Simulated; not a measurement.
Computed with DFT PBE, scalar-relativistic, plane waves, PAW. Cutoff 420 eV, Γ-centred meshes of about 0.25 Å⁻¹ or finer for metals and 0.3 Å⁻¹ for insulators (2π included), Gaussian smearing. Collinear spin where magnetic atoms keep a moment.

All energies are static (0 K, no zero-point motion).

Two forms of Mn2SbN3 were relaxed alike.

A. (ferromagnetic moments up to 2.9 μB)

```yaml
crystal:
  lattice:
    - [5.27116, 0.00000, 0.00000]
    - [-2.63558, 4.56496, 0.00000]
    - [0.00000, 0.00000, 2.81185]
  atoms:
    - { symbol: Mn, position: [0.33333, 0.66667, 0.50000] }
    - { symbol: Mn, position: [0.66667, 0.33333, 0.50000] }
    - { symbol: Sb, position: [0.00000, 0.00000, 0.00000] }
    - { symbol: N, position: [0.50000, 0.00000, 0.00000] }
    - { symbol: N, position: [0.00000, 0.50000, 0.00000] }
    - { symbol: N, position: [0.50000, 0.50000, 0.00000] }
```

B. (ferromagnetic moments up to 1.9 μB)

```yaml
crystal:
  lattice:
    - [2.57289, -4.70031, 0.00000]
    - [2.57289, 4.70031, 0.00000]
    - [0.00000, 0.00000, 2.83218]
  atoms:
    - { symbol: Mn, position: [0.19744, 0.80256, 0.00000] }
    - { symbol: Mn, position: [0.80256, 0.19744, 0.00000] }
    - { symbol: Sb, position: [0.50000, 0.50000, 0.00000] }
    - { symbol: N, position: [0.00000, 0.00000, 0.00000] }
    - { symbol: N, position: [0.50000, 0.00000, 0.50000] }
    - { symbol: N, position: [0.00000, 0.50000, 0.50000] }
```

Task: Which is lower in energy, and by how much?

Result: B is lower, by 58 meV/atom. A has space group P6/mmm (No. 191), 11.3 Å³/atom and no gap on its mesh; B has space group Cmmm (No. 65), 11.4 Å³/atom and no gap. Counting N or Sb atoms around Mn (for each partner element, those within 1.25 times its shortest distance or 1.15 times the sum of covalent radii, where it is the nearest in units of that sum or under 1.3; a plus sign parts groups by distance over the sum of covalent radii), A has Mn 6+6 and B has Mn 8. A and B both hold Sb–Sb chains. Even the lower one lies +0.35 eV/atom against the reference forms of the elements (uncorrected), so neither is stable at this level. Both come from trial cells of a structure search, whose lowest cell (Cm, 14.4 Å³/atom) lies 103 meV/atom below the lower of the two.

These runs have no spin–orbit coupling, which can matter for Sb. Another magnetic order may lie lower. Cells relaxed within their symmetry can be saddle points. Some candidate types were left out of the draw beforehand, so a known form may be missing.

Run times: 3 of the runs behind this (PBE cell relaxation; inputs of 6 atoms) took 65 s to 5.9 min of wall time each, on 1 to 4 threads of Arm Neoverse V1. Launch command of the longest: `dft run input.yaml --threads 1 --pin off --max-ram 2560MiB --backend cpu --events-out ev --progress --plain --runs-dir out`. The hosts were shared with other jobs. The program was a development build.
